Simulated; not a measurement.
## Mg2Cd3O5: rattling a relaxed structure

The cell was found from a structure generator's guess, not taken from experiment.

Theory: DFT PBE, scalar-relativistic, plane waves, PAW. Cutoff 420 eV; k points 16×16×16 on the computed 10-atom cell (Γ-centred); Gaussian smearing, width 0.01 eV; no spin polarisation.

The cell below (10 atoms, space group I4/mmm (No. 139)) is relaxed within its symmetry.

```xyz
10
Lattice="-1.6335 1.6335 11.4850 1.6335 -1.6335 11.4850 1.6335 1.6335 -11.4850" Properties=species:S:1:pos:R:3 pbc="T T T"
Mg    0.0000    0.0000   20.7264
Mg    0.0000    0.0000    2.2435
Cd    0.0000    0.0000   16.0507
Cd    0.0000    0.0000    6.9192
Cd    0.0000    0.0000   11.4850
O     0.0000    0.0000   18.5446
O     0.0000    0.0000    9.2157
O     0.0000    0.0000    0.0000
O     0.0000    0.0000   13.7542
O     0.0000    0.0000    4.4253
```

For the test it was strained at random (σ = 1.5 % a component), the atoms were moved at random (σ = 0.15 Å), and all was relaxed again on a coarse 6×6×6 mesh (in the run’s order of axes) with 0.20 eV smearing, with no symmetry imposed.

Question: Does it come back?

Answer: It returns, within 1 meV/atom of the unmoved cell on that mesh and with the same symmetry when read at 0.1 Å (Fmm2 at 0.01 Å, so small strains and shifts remain). So it is stable against the distortions that fit this cell and that this random move excites. Modes that don't fit the cell aren't tested. Another cell of Mg2Cd3O5 relaxed alike, in R-3m, lies 55 meV/atom lower, so this cell isn't the stable form at this level.

Wall times with 10 atoms in the input, where recorded: PBE single point, 8.2 s; PBE cell relaxation (3 runs), 1.9 to 5.6 min each. They ran on 4 threads of Intel Xeon at 2.5 GHz (Skylake/Cascade Lake). Launch command: `dft run input.yaml --threads 4 --pin off --max-ram 8192MiB --backend cpu --events-out ev --progress --plain --runs-dir out`. This isn't a like-for-like benchmark. The hosts were shared with other jobs. The program was a development build.
